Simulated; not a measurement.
**GaN: sound and stiffness along [100], [110] and [111]**

The calculation used DFT PBE0, scalar-relativistic, plane waves, PAW. Cutoff 420 eV, 8×8×8 k-points (Γ-centred), fixed occupations. No spin polarisation.

The cell is fixed (symmetry leaves no force on the atoms) and stands under 0.0 GPa:
```yaml
crystal:
  lattice:
    - [0.00000, 2.10390, 2.10390]
    - [2.10390, 0.00000, 2.10390]
    - [2.10390, 2.10390, 0.00000]
  atoms:
    - { symbol: Ga, position: [0.00000, 0.00000, 0.00000] }
    - { symbol: N, position: [0.50000, 0.50000, 0.50000] }
```

The cell is the ideal cubic rocksalt prototype; this isn't the usual structure of the compound.

With ions relaxed, on the cubic axes: C11 = 380.5, C12 = 187.2, C44 = 236.3 GPa. The density is 7.465 g/cm³.

**Question.** Is the crystal stable against strain, and how anisotropic is it?

**Answer.** Born's conditions hold: C11 + 2C12 = 754.9, C11 − C12 = 193.3 and C44 = 236.3 GPa are all positive. B = (C11 + 2C12)/3 = 251.6 GPa. The two shear moduli are C44 and C′ = (C11 − C12)/2 = 96.7 GPa, so Zener's ratio is A = C44/C′ = 2.44: the tetragonal shear C′ is the soft one, as in many fcc and bcc metals and zincblende crystals. The Cauchy pressure C12 − C44 is -49.1 GPa; it would vanish for pair forces between atoms on inversion centres at zero pressure, and a negative value is usual with directional bonding, though many-body forces give one in some ionic oxides too.

**Question.** Give the sound speeds along the three symmetry directions.

**Answer.** The Christoffel equation gives ρv² for each branch:
```csv
direction,branch,ρv²,GPa,v (m/s)
[100],L,C11,380.5,7140
[100],T (×2),C44,236.3,5627
[110],L,(C11 + C12 + 2C44)/2,520.2,8348
[110],"T, u ∥ [001]",C44,236.3,5627
[110],"T, u ∥ [1-10]",(C11 − C12)/2,96.7,3599
[111],L,(C11 + 2C12 + 4C44)/3,566.8,8713
[111],T (×2),(C11 − C12 + C44)/3,143.2,4380
```

**Question.** How does Young's modulus depend on direction?

**Answer.** Inverting gives S11 = 3.890, S12 = -1.283, S44 = 4.231 TPa⁻¹. Along a unit vector (l, m, n), 1/E = S11 − 2(S11 − S12 − S44/2)(l²m² + m²n² + n²l²), where the last bracket is 0, 1/4 and 1/3 for [100], [110] and [111]: E = 257, 423 and 540 GPa. With A > 1 the body diagonal is stiffest. For a film on (001), the biaxial modulus is C11 + C12 − 2C12²/C11 = 384 GPa and the normal strain is −2C12/C11 = -0.98 times the in-plane one.

Cost: 2 runs of about 11 core-minutes in all, on Arm Neoverse N1 (shared hosts).